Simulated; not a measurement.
Theory: DFT PBE, scalar-relativistic, plane waves, PAW. Several structures of GaAs3 from a search were relaxed, and the powder pattern of one of them was computed from 10° to 70° in 2θ (λ = 1.5406 Å).

Cu Kα1 powder pattern (kinematic, no thermal factors).
```csv
2θ (°),relative intensity
25.85,12
28.26,3
32.07,100
36.90,2
44.43,30
47.49,35
48.95,1
52.12,12
53.14,3
54.85,8
58.46,17
61.62,1
67.06,8
69.68,8
```

Question: Which structure gives it?
A.

Space group P3m1 (No. 156). a = 3.968 Å, b = 3.968 Å, c = 13.455 Å, α = 90.00°, β = 90.00°, γ = 120.00°
| atom | site | symmetry | x | y | z |
| --- | --- | --- | --- | --- | --- |
| Ga | 1b | 3m. | 0.3333 | 0.6667 | 0.0844 |
| Ga | 1c | 3m. | 0.6667 | 0.3333 | 0.3344 |
| As | 1b | 3m. | 0.3333 | 0.6667 | 0.2725 |
| As | 1c | 3m. | 0.6667 | 0.3333 | 0.5230 |
| As | 1a | 3m. | 0.0000 | 0.0000 | 0.0155 |
| As | 1a | 3m. | 0.0000 | 0.0000 | 0.6108 |
| As | 1b | 3m. | 0.3333 | 0.6667 | 0.7624 |
| As | 1c | 3m. | 0.6667 | 0.3333 | 0.8550 |

B.

Space group R-3m:H (No. 166). a = 7.651 Å, b = 7.651 Å, c = 10.333 Å, α = 90.00°, β = 90.00°, γ = 120.00°
```json
{"atom": "Ga", "site": "6c", "symmetry": "3m", "x": "0.3333", "y": "0.6667", "z": "0.4486"}
{"atom": "As", "site": "18h", "symmetry": ".m", "x": "0.4920", "y": "0.5080", "z": "0.2289"}
```

C.

Space group R3m:H (No. 160). a = 3.933 Å, b = 3.933 Å, c = 21.269 Å, α = 90.00°, β = 90.00°, γ = 120.00°
| atom | site | symmetry | x | y | z |
| --- | --- | --- | --- | --- | --- |
| Ga | 3a | 3m | 0.3333 | 0.6667 | 0.0517 |
| As | 3a | 3m | 0.3333 | 0.6667 | 0.1728 |
| As | 3a | 3m | 0.0000 | 0.0000 | 0.0081 |
| As | 3a | 3m | 0.0000 | 0.0000 | 0.2307 |

Answer: B. Its strongest line, at 2θ = 32.07°, has d = λ/(2 sin θ) = 2.789 Å and is the (2 0 2) reflection of the conventional R-3m cell with a = 7.651 Å, c = 10.333 Å. The others have their strongest lines at 29.2° (P3m1); 46.1° (R3m). In energy it lies 53 meV/atom above the lowest of those shown.

These are computed cells and needn't be stable.

Time and hardware: 3 of the runs behind this (PBE cell relaxation; inputs of 4 to 8 atoms) took 2.5 to 9.6 min of wall time each, on one thread of Arm Neoverse V2. Launch command: `dft run input.yaml --threads 1 --pin off --max-ram 2560MiB --backend cpu --events-out ev --progress --plain --runs-dir out`. The hosts were shared, and the program was a development build.
